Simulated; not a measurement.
# SrMg2Sb2: the cost of one run

Program: an electronic-structure code. Level of theory: DFT PBE, scalar-relativistic, plane waves, PAW. These are calculated values, not measurements.

2 further runs of the same task are left out: 2 set aside as unsound or not needed.

## Step 1: The starting structure

The structure is trigonal, space group P-3m1 (No. 164). Conventional cell: a = 4.700 Å, b = 4.700 Å, c = 7.830 Å, α = 90.00°, β = 90.00°, γ = 120.00°. Around Sr (site symmetry -3m) lie 6 Sb at 3.38 Å. Mg (site symmetry 3m) has 4 Sb at 2.86 to 2.91 Å as nearest neighbours. Sb (site symmetry 3m) has 4 Mg at 2.86 to 2.91 Å as nearest neighbours.

Structure file:

```xyz
5
Lattice="4.7000 0.0000 0.0000 -2.3500 4.0703 0.0000 0.0000 0.0000 7.8300" Properties=species:S:1:pos:R:3 pbc="T T T"
Sr    0.0000    0.0000    0.0000
Mg    0.0000    2.7135    4.9219
Mg    2.3500    1.3568    2.9081
Sb    0.0000    2.7135    2.0131
Sb    2.3500    1.3568    5.8169
```

Source of the structure: the Crystallography Open Database.

## Step 6: Setting up the map

The energy is mapped over volume and the cell's shape.

- volume per atom: 5 values from 27.06 to 34.44 Å³
- c/a of the conventional cell: 5 values from 1.384 to 1.991

Relaxed at each point: the atoms inside the fixed cell. Energies count from the relaxed crystal. Points are written as (first, second).

(The set-up runs are not shown.)

## Step 7: The run at (27.06 Å³, 1.991)

Contents of input.yaml:

```yaml
crystal:
  lattice:
    - [4.2809152506, 0.0, 0.0]
    - [-2.1404576253, 3.7073813585, 0.0]
    - [0.0, 0.0, 8.5237303554]
  atoms:
    - { symbol: Sr, position: [0.0, 0.0, 0.0] }
    - { symbol: Mg, position: [0.3333333333, 0.6666666667, 0.6275168591] }
    - { symbol: Mg, position: [0.6666666667, 0.3333333333, 0.3724831409] }
    - { symbol: Sb, position: [0.3333333333, 0.6666666667, 0.2562640237] }
    - { symbol: Sb, position: [0.6666666667, 0.3333333333, 0.7437359763] }
basis:
  ecutwfc: 520.0
kpoints:
  mp_grid: { grid: [9, 9, 4] }
hamiltonian:
  xc: pbe
scf:
  occupations: { method: gaussian, width: 0.05 }
output:
  forces: true
  stress: true
  eigenvalues: true
relax:
  adjacent_minimum: "off"
  f_tol: 0.01
  max_steps: 30
```

Started as:

```console
$ dft run input.yaml --threads 1 --pin off --max-ram 2048MiB --backend cpu --events-out ev --progress --plain --runs-dir out
```

What time and memory should one allow on 1 thread of Intel Xeon 6975P-C (Granite Rapids), shared host?

About 24 s, with a peak of 0.6 GiB.
